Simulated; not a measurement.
The calculation used an electronic-structure code, DFT PBE, scalar-relativistic, plane waves, PAW. All cells share a 420 eV cutoff and Γ-centred k meshes spaced at most about 0.3 Å⁻¹ (about 0.25 or finer for metals, 2π included). No spin polarisation.

Each guess is relaxed in cell and atoms at zero pressure, on a coarse mesh first where it starts far from rest and then on a converged one. The steps can't lower the symmetry of the start, but it can rise. Energies are static (0 K, no zero-point motion).

Two unrelaxed guesses for Sc2Si3Se:

A.

```yaml
crystal:
  lattice:
    - [4.13973, 0.00000, 0.00000]
    - [-2.06986, 3.58511, 0.00000]
    - [0.00000, 0.00000, 8.41142]
  atoms:
    - { symbol: Sc, position: [0.00000, 0.00000, 0.33650] }
    - { symbol: Sc, position: [0.00000, 0.00000, 0.66350] }
    - { symbol: Si, position: [0.50000, 0.00000, 0.50000] }
    - { symbol: Si, position: [0.00000, 0.50000, 0.50000] }
    - { symbol: Si, position: [0.50000, 0.50000, 0.50000] }
    - { symbol: Se, position: [0.00000, 0.00000, 0.00000] }
```

B.

```yaml
crystal:
  lattice:
    - [2.66890, -4.49063, 0.00000]
    - [2.66890, 4.49063, 0.00000]
    - [0.00000, 0.00000, 4.21068]
  atoms:
    - { symbol: Sc, position: [0.00000, 0.50000, 0.50000] }
    - { symbol: Sc, position: [0.50000, 0.00000, 0.50000] }
    - { symbol: Si, position: [0.16240, 0.83760, 0.00000] }
    - { symbol: Si, position: [0.83760, 0.16240, 0.00000] }
    - { symbol: Si, position: [0.00000, 0.00000, 0.50000] }
    - { symbol: Se, position: [0.50000, 0.50000, 0.00000] }
```

Question: Do they relax into the same structure? If not, which is lower?

Answer: No. B ends lower, by 139 meV/atom. A: P6/mmm at 20.8 Å³/atom → P6/mmm at 27.5 Å³/atom; B: Cmmm at 16.8 Å³/atom → Cmmm at 19.8 Å³/atom. Counting Se or Si atoms around Sc (for each partner element, those within 1.25 times its shortest distance or 1.15 times the sum of covalent radii, where it is the nearest in units of that sum or under 1.3; a plus sign parts groups by distance over the sum of covalent radii), the end of A has Sc 1+6 and the end of B has Sc 6+4. The end of A holds Si–Si nets (shortest 2.43 Å); the end of B holds Si–Si chains (shortest 2.43 Å). End of A. Conventional cell: a = 4.865 Å, c = 8.054 Å. Sc has 1 Se at 2.47 Å, 6 Si at 2.89 Å and 1 Sc at 3.12 Å; Si has 4 Si at 2.43 Å and 4 Sc at 2.89 Å; Se has 2 Sc at 2.47 Å. End of B. Conventional cell: a = 7.671 Å, b = 8.229 Å, c = 3.768 Å. Around Sc lie 6 Si at 2.74–2.81 Å and 4 Se at 3.39 Å; Si on a site of symmetry m2m has 2 Si at 2.43 Å, 1 Se at 2.58 Å, 4 Sc at 2.74 Å and 1 Si at 3.06 Å; Se has 2 Si at 2.58 Å; 1 more site not described.

Ends held by symmetry can be saddle points. Neither end is the lowest form computed: that has space group P-3m1 (No. 164) and lies 198 meV/atom below the better end. Some candidate types were left out of the draw beforehand, so a known form may be missing.
